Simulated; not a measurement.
## BaGaGeH with and without relativity

```
Ba Ga Ge H
1.0
     4.37354    0.00000    0.00000
    -2.18677    3.78759    0.00000
     0.00000    0.00000    5.23337
Ba Ga Ge H
1 1 1 1
Direct
  0.00000 0.00000 0.99587
  0.66667 0.33333 0.54485
  0.33333 0.66667 0.44004
  0.66667 0.33333 0.87913
```

The cell comes from a relaxation on PAW files under the same functional, begun from a database entry that needn't be the ground state.

All-electron LAPW under PBE, with a Γ-centred 7×7×5 k mesh, Fermi–Dirac smearing of 0.02 eV, no spin polarisation. The basis error target is 0.5 meV/atom. The same cell is solved at each level of relativity (Schrödinger's equation, the scalar-relativistic one, Dirac's), and each level may then relax the cell.

The elements are taken as Ba bcc, Ga alpha-Ga, Ge diamond, H H2 gas, each relaxed on PAW files under the same functional and computed by the same method as the compound; zero-point and thermal terms are left out. Formation energies keep the scalar-relativistic cells of compound and elements, so at the other levels neither side is at rest.

```tsv
level	P at the cell (GPa)	gap (eV)	ΔE(formation) at the fixed cells (eV/atom)	relaxed V (Å³/atom)
scalar-relativistic	0.01	–	-0.511	21.68
non-relativistic	?	0.47	?	21.75
with spin–orbit coupling	-0.01	0.00	-0.511	–
```

Question: Fill in "P at the cell (GPa)" for the row "non-relativistic".

Answer: 0.19.

Question: What belongs in the row "non-relativistic", column "ΔE(formation) at the fixed cells (eV/atom)"?

Answer: -0.552.

Question: Does scalar relativity shrink or swell this crystal?

Answer: It shrinks it by 0.4 % in volume against the non-relativistic cell.

Question: How do the Löwdin populations move when relativity is switched off?

Answer: Ga 4s 1.16 → 1.12, Ge 4s 1.41 → 1.38, Ge 4p 3.36 → 3.39 electrons an atom. The projections hold only the shells that the free atoms fill, so charge of other character is partly counted to these shells and partly left out.

Cost: 5 timed runs behind this (inputs of 4 atoms) needed 83 s to 6.4 min of wall time each (median 3 min), on 2 threads of Intel Xeon Platinum 8259CL (Skylake/Cascade Lake). Launch command: `dft run input.yaml --threads 2 --pin off --max-ram 6144MiB --backend cpu --events-out ev --progress --plain --runs-dir out`. The hosts were shared with other jobs. The program was a development build.
